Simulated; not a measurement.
**AlN: a single-point run**

Aim: a sound single-point run of AlN. The structure is shown as the input types it. The cell is built on a prototype (NiAs type) and needn't be the phase found in nature.

Computed with an electronic-structure code (density functional or hybrid calculation with the settings of its input, plane waves (as first typed), unless a step's input says otherwise).

2 further runs of the same task are left out: 2 that didn't finish.

### 1 Starting point

Symmetry: P6_3/mmc, No. 194, hexagonal system. Conventional cell: a = 2.833 Å, b = 2.833 Å, c = 4.841 Å, α = 90.00°, β = 90.00°, γ = 120.00°. Al (site symmetry -3m) has 6 N at 2.03 Å as nearest neighbours. Around N (site symmetry -6m2) lie 6 Al at 2.03 Å.

As a file:

```xyz
4
Lattice="2.8329 0.0000 0.0000 -1.4164 2.4533 0.0000 0.0000 0.0000 4.8410" Properties=species:S:1:pos:R:3 pbc="T T T"
Al    0.0000    0.0000    0.0000
Al    0.0000    0.0000    2.4205
N     0.0000    1.6355    1.2103
N     1.4164    0.8178    3.6308
```

### 2 The calculation

input.yaml

```yaml
crystal:
  lattice:
    - [2.8328531135, 0.0, 0.0]
    - [-1.4164265567, 2.4533227615, 0.0]
    - [0.0, 0.0, 4.8410108391]
  atoms:
    - { symbol: Al, position: [0.0, 0.0, 0.0] }
    - { symbol: Al, position: [0.0, 0.0, 0.5] }
    - { symbol: "N", position: [0.3333333333, 0.6666666667, 0.25] }
    - { symbol: "N", position: [0.6666666667, 0.3333333333, 0.75] }
kpoints:
  mp_grid: { grid: [9, 9, 4] }
hamiltonian:
  xc: pbe
scf:
  occupations: { method: fixed }
  n_extra_bands: 5
  max_iter: 83
output:
  forces: true
  stress: true
  eigenvalues: true
basis:
  ecutrho_ratio: 1
```

Started as:

```bash
dft run input.yaml --threads 4 --pin off --max-ram 3686MiB --backend cpu --events-out ev --progress --plain --runs-dir out
```

Q: Will this input give a usable result? If not, why, and what should change?

The program finished normally, with warnings (cutoff below recommended). Its log warns: «basis.ecutrho_ratio = 1 (ecutrho = 420 eV) is below the records' recommended 1680 eV»

Look at the input: basis.ecutrho_ratio is 1. The density cutoff must be at least four times the energy cutoff of the waves.

Run again and compare: delete basis.ecutrho_ratio (the default then holds).

Run times: of two timed runs behind this (inputs of 4 atoms), the shorter took 0.51 s of wall time and the longer 0.62 s, on 4 threads (processor not recorded). Of these: PBE single point, 0.51 s. The program was a development build.
